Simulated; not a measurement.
Theory: DFT PBE, scalar-relativistic, plane waves, PAW, and for the lanthanide a 4f-in-core norm-conserving potential. Settings: cutoff 690 eV, Γ-centred meshes spaced at most about 0.3 Å⁻¹, and about 0.25 Å⁻¹ or finer for metals (2π included), Gaussian smearing. No spin polarisation.

These are static total energies at zero pressure.

Compare these two cells of HoSbTe3, each relaxed at this level.

A. Space group Pm-3m (No. 221), cubic, a = 5.653 Å. Ho has 12 Te at 4.00 Å; around Sb lie 6 Te at 2.83 Å; Te is surrounded by 2 Sb at 2.83 Å, 4 Ho at 4.00 Å and 8 Te at 4.00 Å.

B. Space group Pm-3m (No. 221), cubic, a = 5.767 Å. Ho has 6 Te at 2.88 Å; around Sb lie 12 Te at 4.08 Å (long against the sum of covalent radii); around Te lie 2 Ho at 2.88 Å, 4 Sb at 4.08 Å and 8 Te at 4.08 Å.

Problem. Which placement of the atoms is lower in energy, and by how much?

Solution. B is lower, by 95 meV/atom. The two share one framework of sites and differ in which element sits where. A has the cubic perovskite type, space group Pm-3m (No. 221), 36.1 Å³/atom and no gap on its mesh; B has the cubic perovskite type, space group Pm-3m (No. 221), 38.4 Å³/atom and no gap. Counting Sb or Te atoms around Ho (for each partner element, those within 1.25 times its shortest distance or 1.15 times the sum of covalent radii, where it is the nearest in units of that sum or under 1.3; the shortest distance is added where it exceeds 1.18 times the sum of covalent radii), A has Ho 12 from 4.0 Å and B has Ho 6. The lower one is the more open, so pressure narrows the difference. Both come from invented guesses. The lowest form computed isn't among them: it has space group P4/mmm (No. 123), 33.8 Å³/atom and lies 105 meV/atom below the best shown.

These runs have no spin–orbit coupling, which can matter for Sb and Te.

The lanthanide is trivalent by construction, without f bands, f moments or other valences.
